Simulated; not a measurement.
Method: DFT PBE, scalar-relativistic, plane waves, PAW. All cells share a 420 eV cutoff and Γ-centred k meshes spaced at most about 0.3 Å⁻¹ (about 0.25 or finer for metals, 2π included). No spin polarisation in the final relaxations.

Temperature and zero-point effects are left out.

Two relaxed structures of SiSn4:

A.

```yaml
crystal:
  lattice:
    - [3.32079, 0.00000, 0.00000]
    - [-1.66040, 2.87589, 0.00000]
    - [0.00000, 0.00000, 26.73230]
  atoms:
    - { symbol: Si, position: [0.66667, 0.33333, 0.35643] }
    - { symbol: Si, position: [0.33333, 0.66667, 0.64357] }
    - { symbol: Sn, position: [0.66667, 0.33333, 0.15879] }
    - { symbol: Sn, position: [0.66667, 0.33333, 0.55609] }
    - { symbol: Sn, position: [0.66667, 0.33333, 0.73188] }
    - { symbol: Sn, position: [0.66667, 0.33333, 0.94644] }
    - { symbol: Sn, position: [0.33333, 0.66667, 0.05356] }
    - { symbol: Sn, position: [0.33333, 0.66667, 0.26812] }
    - { symbol: Sn, position: [0.33333, 0.66667, 0.44391] }
    - { symbol: Sn, position: [0.33333, 0.66667, 0.84121] }
```

B.

```yaml
crystal:
  lattice:
    - [1.68376, 0.97212, 13.21063]
    - [-1.68376, 0.97212, 13.21063]
    - [0.00000, -1.94424, 13.21063]
  atoms:
    - { symbol: Si, position: [0.50000, 0.50000, 0.50000] }
    - { symbol: Sn, position: [0.11019, 0.11019, 0.11019] }
    - { symbol: Sn, position: [0.88981, 0.88981, 0.88981] }
    - { symbol: Sn, position: [0.29824, 0.29824, 0.29824] }
    - { symbol: Sn, position: [0.70176, 0.70176, 0.70176] }
```

Task: Which form is favoured at zero pressure, and by what margin per atom?

Result: They are level within the accuracy (2 meV/atom apart, with B the lower in these runs). A has Si and Sn ordered on hcp sites, space group P-3m1 (No. 164), 25.5 Å³/atom and no gap on its mesh; B has Si and Sn ordered on fcc sites, space group R-3m (No. 166), 25.9 Å³/atom and no gap. Even the lower one lies +0.25 eV/atom against the reference forms of the elements (uncorrected), so neither is stable at this level. In A, Si has 6 Sn at 3.02–3.04 Å and 6 Si at 3.32 Å; Sn on its first site is surrounded by 12 Sn at 3.32–3.50 Å; Sn on its second site has 3 Si at 3.02 Å, 6 Sn at 3.32 Å and 3 Sn at 3.56 Å; 2 more sites not described. In B, Si has 6 Sn at 2.96 Å and 6 Si at 3.37 Å; around Sn on its first site lie 3 Si at 2.96 Å and 9 Sn at 3.37–3.56 Å; Sn on its second site has 12 Sn at 3.37–3.56 Å. Both come from invented guesses.

For metals, differences of a few meV/atom aren't resolved. Cells relaxed within their symmetry can be saddle points.

Of two of the runs behind this (PBE cell relaxation; inputs of 5 to 10 atoms), the shorter took 3.3 min of wall time and the longer 3.7 min, on one thread of Intel Xeon Platinum 8488C (Sapphire Rapids). Launch command: `dft run input.yaml --threads 1 --pin off --max-ram 2560MiB --backend cpu --events-out ev --progress --plain --runs-dir out`. The hosts were shared, so the times are rough. The program was a development build.
